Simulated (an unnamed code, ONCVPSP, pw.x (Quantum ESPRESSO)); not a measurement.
# boron (B): does the ONCV potential hold in the solid?

| Item | Value |
| --- | --- |
| Element | B |
| Generator | ONCVPSP 4.0.1.1 (patched build) |
| Type | optimised norm-conserving Vanderbilt (ONCV) |
| Functional | PBE |
| Relativity | scalar-relativistic |
| Frozen core | [He] |
| Valence charge | 3 |
| Reference configuration | 2s2 2p1 |
| Partial waves | 2s: rc 1.25 bohr, ncon 5, nbas 8, qcut 4.2 1/bohr, local; 2p: rc 4.00 bohr, ncon 4, nbas 8, qcut 2.8 1/bohr, 1 projector; d scattering state at 0.12 Ha: rc 3.65 bohr, ncon 4, nbas 7, qcut 3 1/bohr, 2 projectors, debl 0.8 Ha |
| Local potential | the s channel |
| Core correction | Teter function, fcfact 3.75, rcfact 1.75 |

Crystal test: fcc B in pw.x 7.5, no spin, 18³ k-points, Fermi–Dirac smearing 0.01 Ry, cutoffs 115/460 Ry. The reference is all-electron LAPW (unnamed code) with the same functional, mesh and smearing; V0 and B0 come from Birch–Murnaghan fits to the pressures at five volumes. Errors are pseudo minus all-electron; Δ is the rms difference of the E(V) curves that follow from these fits, minima aligned, over ±6 % about the mean V0. Mesh and smearing are coarse, so the numbers serve the comparison and aren't converged zero-temperature values; the lattice is a test structure that the element need not adopt.

All-electron: a0 = 2.867 Å (V0 = 5.89 Å³/atom), B0 = 270.8 GPa.

Problem. How far does the potential miss the all-electron equation of state?

Solution. converged, but broken (pressure over 100 GPa off). The pressure does not cross zero within the volumes sampled, so no fit is given. The largest radius (4.00 bohr) exceeds half the bond length (1.92 bohr), so the spheres overlap, which is one possible source of error among others. The pseudo pressure rises with volume over the whole range, a mechanical instability. A pressure error of this size marks a broken potential; the numbers have no physical meaning.

```tsv
V (Å³/atom)	P all-electron (GPa)	P pseudo (GPa)
5.603	14.83	-310.92
5.751	6.76	-301.97
5.898	-0.40	-292.50
6.045	-6.74	-282.71
6.193	-12.37	-272.75
```

Problem. At the middle volume, how do free energy and pressure move when the wave cutoff is lowered (ecutrho kept at four times it)?

Solution.

```json
{"cutoff (Ry)": "52", "shift of F (meV/atom)": "+9.0", "shift of P (GPa)": "-0.45"}
{"cutoff (Ry)": "69", "shift of F (meV/atom)": "+2.4", "shift of P (GPa)": "+0.04"}
{"cutoff (Ry)": "92", "shift of F (meV/atom)": "+1.6", "shift of P (GPa)": "+0.09"}
```

The run at the middle volume (195 k-points, 6 iterations) took about 7.1 s on one core of a shared host (AMD EPYC 9R45 96-Core Processor, 96 threads, 376 GiB, load 30).
